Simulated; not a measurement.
Te started at a second open point in rocksalt SnTe, 65 atoms, charge 0

All numbers come from an electronic-structure code (PAW, plane waves, no spin–orbit coupling) at the single k point (¼, ¼, ¼) without its symmetry partners. The atoms were relaxed with PBEsol in a fixed cell; other functionals are single points on those atoms unless said otherwise. The valence top and gap of the host come from the perfect supercell at Γ, which can miss a band edge that doesn't fold there, PBEsol gap 0.17 eV, r²SCAN gap 0.02 eV.

Relaxed structure:

```cif
data_structure
_symmetry_space_group_name_H-M 'P 1'
_symmetry_Int_Tables_number 1
_cell_length_a 12.5690
_cell_length_b 12.5690
_cell_length_c 12.5690
_cell_angle_alpha 90.000
_cell_angle_beta 90.000
_cell_angle_gamma 90.000
_cell_volume 1985.65
loop_
_atom_site_label
_atom_site_type_symbol
_atom_site_fract_x
_atom_site_fract_y
_atom_site_fract_z
_atom_site_occupancy
Te1 Te 0.24435 0.99969 0.99855 1
Te2 Te 0.24094 0.99875 0.49854 1
Te3 Te 0.24474 0.50018 0.99779 1
Te4 Te 0.23968 0.50399 0.49812 1
Te5 Te 0.74472 0.99871 0.99736 1
Te6 Te 0.74696 0.99435 0.49717 1
Te7 Te 0.74543 0.49861 0.99643 1
Te8 Te 0.74939 0.49973 0.49438 1
Te9 Te 0.99458 0.24942 0.99625 1
Te10 Te 0.99696 0.24890 0.49454 1
Te11 Te 0.99479 0.74957 0.99651 1
Te12 Te 0.99420 0.74970 0.49599 1
Te13 Te 0.49300 0.24886 0.99814 1
Te14 Te 0.54909 0.18593 0.54907 1
Te15 Te 0.49429 0.74966 0.99591 1
Te16 Te 0.49277 0.74552 0.49448 1
Te17 Te 0.99645 0.99971 0.24617 1
Te18 Te 0.99538 0.99863 0.74653 1
Te19 Te 0.99607 0.50020 0.24630 1
Te20 Te 0.99482 0.49851 0.74703 1
Te21 Te 0.49644 0.99930 0.24325 1
Te22 Te 0.49516 0.99403 0.74889 1
Te23 Te 0.49632 0.50421 0.24106 1
Te24 Te 0.49289 0.49897 0.75071 1
Te25 Te 0.24289 0.24922 0.24466 1
Te26 Te 0.24783 0.24702 0.75345 1
Te27 Te 0.24509 0.75119 0.24674 1
Te28 Te 0.24448 0.74814 0.74715 1
Te29 Te 0.75138 0.24765 0.24965 1
Te30 Te 0.75086 0.24936 0.75253 1
Te31 Te 0.74550 0.74871 0.24626 1
Te32 Te 0.74519 0.74893 0.74698 1
Te33 Te 0.42991 0.31992 0.43228 1
Sn1 Sn 0.99980 0.00636 0.00185 1
Sn2 Sn 0.99172 0.00255 0.50071 1
Sn3 Sn 0.00274 0.50700 0.00439 1
Sn4 Sn 0.00213 0.50631 0.50509 1
Sn5 Sn 0.49867 0.00278 0.99404 1
Sn6 Sn 0.48165 0.97813 0.48436 1
Sn7 Sn 0.50342 0.50643 0.00359 1
Sn8 Sn 0.51476 0.51640 0.51625 1
Sn9 Sn 0.24888 0.25704 0.00559 1
Sn10 Sn 0.22953 0.24393 0.51643 1
Sn11 Sn 0.25043 0.75633 0.00407 1
Sn12 Sn 0.24709 0.74934 0.50379 1
Sn13 Sn 0.75168 0.25556 0.00392 1
Sn14 Sn 0.76432 0.26169 0.50497 1
Sn15 Sn 0.75192 0.75666 0.00364 1
Sn16 Sn 0.75097 0.75570 0.50417 1
Sn17 Sn 0.24950 0.00837 0.25170 1
Sn18 Sn 0.25206 0.00393 0.75436 1
Sn19 Sn 0.25267 0.50880 0.25445 1
Sn20 Sn 0.25073 0.50505 0.75505 1
Sn21 Sn 0.75200 0.00471 0.25417 1
Sn22 Sn 0.75160 0.00598 0.75372 1
Sn23 Sn 0.75319 0.50576 0.25229 1
Sn24 Sn 0.75394 0.50707 0.75570 1
Sn25 Sn 0.00373 0.25711 0.25052 1
Sn26 Sn 0.00213 0.25536 0.75355 1
Sn27 Sn 0.00225 0.75639 0.25222 1
Sn28 Sn 0.00172 0.75647 0.75373 1
Sn29 Sn 0.51399 0.24528 0.23119 1
Sn30 Sn 0.50331 0.26040 0.76504 1
Sn31 Sn 0.50200 0.75008 0.24890 1
Sn32 Sn 0.50222 0.75526 0.75277 1
```

Chemical potentials μ are those of reference phases of the elements at zero temperature by the same functional (the usual solids, diamond for C, grey Sn, and the molecules H2, N2, O2, F2, Cl2, Br2 and S8).

| functional | E(defect) − E(host) − Σ nμ + q·E_VBM (eV) | monopole (eV) | alignment (eV) | formation energy at E_F = VBM (eV) | moment (μB) | wall time, shared host |
| --- | --- | --- | --- | --- | --- | --- |
| PBEsol | 2.82 | 0.00 | 0.00 | 2.82 | 0 (no spin) | 42 s on NVIDIA H100 (relaxation) |

Problem. Estimate the formation energy and moment that r²SCAN gives on these atoms.

Solution. 3.48 eV at E_F = VBM, moment 0 (no spin).

r²SCAN one-electron levels near the gap (the ten most localised at most), from the host's valence top:

```csv
level (eV),spin,filling,atoms sharing it,element of the atom with most weight
-0.30,both,2.00,44.7,spread
```

All elements are taken at their own reference at once; growth conditions shift these energies, within the limits that competing phases set.

One k point and a cell of this size can leave errors of several tenths of an eV in such numbers.
